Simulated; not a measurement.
## Squeezing BaSi2

```yaml
crystal:
  lattice:
    - [4.08741, 0.00000, 0.00000]
    - [-2.04371, 3.53980, 0.00000]
    - [0.00000, 0.00000, 5.34212]
  atoms:
    - { symbol: Ba, position: [0.00000, 0.00000, 0.00000] }
    - { symbol: Si, position: [0.66667, 0.33333, 0.56314] }
    - { symbol: Si, position: [0.33333, 0.66667, 0.43686] }
```

The base volume is that of a database entry, with shape and atoms relaxed on PAW files at held volume, so it needn't be at zero pressure; the structure needn't be the stable phase, at rest or compressed.

Its volume is scaled, and at each volume shape and atoms are relaxed on PAW files; all methods then take that cell.

Computed with an electronic-structure code; functional PBEsol, scalar-relativistic. Settings: a Γ-centred 10×10×7 k mesh, Fermi–Dirac smearing of 0.05 eV, no spin polarisation. Methods: LAPW: all electrons, basis error target 1 meV/atom; PAW: frozen-core files, cutoff 420 eV.

Energies are extrapolated to zero smearing and count from the unscaled cell; pressure is positive in compression; gaps take the mesh and a band path. No temperature or zero-point motion is included.

Spin–orbit coupling is left out, which matters for the heavy atoms. The PAW files were made under PBE.

```csv
V/V0,V (Å³/atom),P LAPW (GPa),ΔE LAPW (eV/atom),P PAW − LAPW (GPa),ΔE PAW − LAPW (meV/atom),space group,shortest distance (Å)
1.00,25.76,-2.56,0.000,0.00,0.0,P-3m1,2.454
0.90,23.19,?,0.001,0.01,0.0,P-3m1,2.366
0.80,20.61,13.91,0.130,0.04,0.2,P-3m1,2.274
```

What belongs in the row "0.90", column "P LAPW (GPa)"?

3.27.

From the table, what is the rise of the enthalpy H = E + pV up to the last row, and how stiff is the crystal between the last two rows?

ΔH = 0.130 eV + (13.91 GPa × 20.61 Å³ + 2.56 GPa × 25.76 Å³) × 0.006242 eV/(GPa·Å³) = 2.33 eV/atom, of which pV makes 94 %. The mean bulk modulus there is −ΔP/Δln V = 90.3 GPa.

Run times: 6 timed runs behind this (inputs of 3 atoms) took 4.6 to 31 s of wall time each (median 18 s), on one thread of AMD EPYC 7R32 (Zen 2). Launch command: `dft run input.yaml --threads 1 --pin off --max-ram 3072MiB --backend cpu --events-out ev --progress --plain --runs-dir out`. The hosts were shared, so the times are rough. The program was a development build.
